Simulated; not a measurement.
Level of theory: DFT PBE, scalar-relativistic, plane waves, PAW. Settings of the last relaxation (6-atom cell): 420 eV, 12×12×12 k points, Gaussian smearing of 0.10 eV, no spin polarisation.

Formation energies are uncorrected and count from the elements' standard states at the same level.

Question: Find a candidate orthorhombic metal that holds O and 2 more elements, with a formation energy near −2.09 eV/atom and about 13 Å³ per atom, in a cell of 6 atoms.

Answer: Ca2RuO3, space group Immm (No. 71). Ca has 1 O at 2.30 Å, 6 O at 2.50–2.58 Å and 4 Ru at 3.18 Å; Ru has 2 O at 1.87 Å, 2 O at 2.13 Å and 8 Ca at 3.18 Å; around O on a site of symmetry mmm lie 2 Ru at 1.87 Å and 4 Ca at 2.58 Å; around O on a site of symmetry mm2 lie 1 Ru at 2.13 Å, 1 Ca at 2.30 Å and 4 Ca at 2.50 Å.

```cif
data_structure
_symmetry_space_group_name_H-M 'Immm'
_symmetry_Int_Tables_number 71
_cell_length_a 3.2939
_cell_length_b 3.7426
_cell_length_c 12.8136
_cell_angle_alpha 90.000
_cell_angle_beta 90.000
_cell_angle_gamma 90.000
_cell_volume 157.96
loop_
_atom_site_label
_atom_site_type_symbol
_atom_site_symmetry_multiplicity
_atom_site_Wyckoff_symbol
_atom_site_fract_x
_atom_site_fract_y
_atom_site_fract_z
_atom_site_occupancy
Ca1 Ca 4 i 0.50000 0.50000 0.84539 1
Ru1 Ru 2 a 0.00000 0.00000 0.00000 1
O1 O 2 d 0.00000 0.50000 0.00000 1
O2 O 4 i 0.00000 0.00000 0.83404 1
```

| Item | Value |
| --- | --- |
| Volume per atom | 13.16 Å³ |
| Density | 4.82 g/cm³ |
| Formation energy | −2.09 eV/atom |
| Gap on the 12×12×12 mesh of the 6-atom cell | 0 eV (a metal) |

It was reached by relaxing an invented guess, and it needn't be the stable form of this composition. The answer needn't be unique; the calculation gave this one.

Symmetry constrained the relaxation, so the result can be a saddle point.

Of two of the runs behind this (PBE cell relaxation; inputs of 6 atoms), the shorter took 6.8 min of wall time and the longer 9.5 min, on one thread of Intel Xeon at 2.5 GHz (Skylake/Cascade Lake). Launch command: `dft run input.yaml --threads 1 --pin off --max-ram 2560MiB --backend cpu --events-out ev --progress --plain --runs-dir out`. The hosts were shared with other jobs. The program was a development build.
